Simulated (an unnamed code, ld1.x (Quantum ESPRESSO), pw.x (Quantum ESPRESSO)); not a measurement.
# Ge (Z = 32): does the ultrasoft potential hold in the solid?

Ge (Z = 32), ultrasoft, made with ld1.x (Quantum ESPRESSO) 7.5 (PBE, scalar-relativistic). Core [Ar] 3d10, reference 4s2 4p2. Waves: 4s (bound): rcut 1.55, rcutus 1.90 bohr; 4s channel at -0.4 Ry: rcut 1.55, rcutus 1.90 bohr; 4p (bound): rcut 1.65, rcutus 2.25 bohr; 4p channel at 0.1 Ry: rcut 1.65, rcutus 2.25 bohr; 4d channel at 0.25 Ry: rcut 1.80, rcutus 2.35 bohr; 4d channel at 2.85 Ry: rcut 1.80, rcutus 2.35 bohr. Local part: all-electron potential smoothed inside 1.60 bohr (lloc = -1). Core correction: Bessel-smoothed model core, default radius (core density twice the valence density). Augmentation charge: PSQ, radius 1.50 bohr.

Atomic tests: cutoffs needed: 8 Ry and 12 Ry (the cutoffs (Ry, on a coarse ladder) from which the occupation-weighted sum of valence levels, in a spherical-Bessel basis at the reference potential, stays within 10 and 1 mRy of its value at 400 Ry); ghost test: no extra level below or beside the all-electron valence levels (s, p, d, f tested) (spherical-Bessel basis up to 400 Ry, 20 bohr box); largest excitation error: -302 meV (all-electron minus pseudo) for 4s1 4p0, out of 7 test configurations.

Crystal test: diamond Ge in pw.x 7.5, no spin, 8³ k-points, Fermi–Dirac smearing 0.01 Ry, cutoffs 40/320 Ry. The reference is all-electron LAPW (unnamed code) with the same functional, mesh and smearing; V0 and B0 come from Birch–Murnaghan fits to the pressures at five volumes. Errors are pseudo minus all-electron; Δ is the rms difference of the E(V) curves that follow from these fits, minima aligned, over ±6 % about the mean V0. Mesh and smearing are coarse, so the numbers serve the comparison and aren't converged zero-temperature values; the lattice is a test structure that the element need not adopt.

All-electron: a0 = 5.765 Å (V0 = 23.95 Å³/atom), B0 = 57.6 GPa.

Q: How far does the potential miss the all-electron equation of state?

A: mean pressure error (GPa): +0.28; a0 (Å): 5.774; a0 error (%): +0.16; B0 error (%): +0.8; Δ (meV/atom): 1.4.

```
V (Å³/atom)  P all-electron (GPa)  P pseudo (GPa)
     22.753                  3.34            3.71
     23.352                  1.55            1.88
     23.951                  0.00            0.28
     24.550                 -1.34           -1.11
     25.149                 -2.50           -2.31
```

Q: At the middle volume, how do free energy and pressure move when the wave cutoff is lowered (ecutrho held at 320 Ry)?

A:

```tsv
cutoff (Ry)	shift of F (meV/atom)	shift of P (GPa)
18	+4.4	-0.04
24	+1.5	-0.01
32	+0.6	-0.01
```

The run at the middle volume (29 k-points, 7 iterations) took about 7.9 s on one core of a shared host (Neoverse-V1, 32 threads, 247 GiB, load 12).
